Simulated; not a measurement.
Level of theory: DFT, PBE, scalar-relativistic, no spin polarisation; plane waves to 420 eV with PAW datasets, Γ-centred 10×10×10 mesh, 0.05 eV Gaussian smearing. The datasets are the program's generated set soft_2.

The calculation on XTe, where X is one element, gave:

```yaml
Space_group: Fm-3m (No. 225)
Conventional_cell: a = 6.046 Å, b = 6.046 Å, c = 6.046 Å, α = 90.00°, β = 90.00°, γ = 90.00°
Volume: 27.62 Å³/atom
Band_gap: zero (metallic)
Density_of_states_at_the_Fermi_level: 0.61 states/(eV·atom)
Bader_charges: X 1.49; Te -1.49 e
f_electrons_orthogonalised_atomic_orbitals: X 13.99
Formation_energy_from_the_elements_0_K_uncorrected: -1.04 eV/atom
Bulk_modulus_Birch–Murnaghan: 64 GPa
Pressure_derivative_B0′: 4.2
```

Sites: X on 4b, Te on 4a.

Which element is X?
A. Tm
B. Lu
C. Hf
D. Yb

B. X is Lu, so the compound is LuTe.

The start was a prototype's sites filled with these elements; the Crystallography Open Database holds the compound in this structure.

No spin–orbit coupling, a notable omission for heavy elements. The cell is a metal with an odd number of electrons, and spin polarisation wasn't tried. The relaxed cell is 4 % larger in volume than the cell of this structure in the Crystallography Open Database (26.48 Å³/atom, 1964).

Time and hardware: 8 of the runs behind this (PBE single point; inputs of 2 atoms) took 1.1 to 8 s of wall time each (median 1.3 s), on 2 threads of Intel Xeon 6975P-C (Granite Rapids). Launch command: `dft run input.yaml --threads 2 --pin off --max-ram 3072MiB --backend cpu --events-out ev --progress --plain --runs-dir out`. The hosts were shared, so the times are rough. The program was a development build.
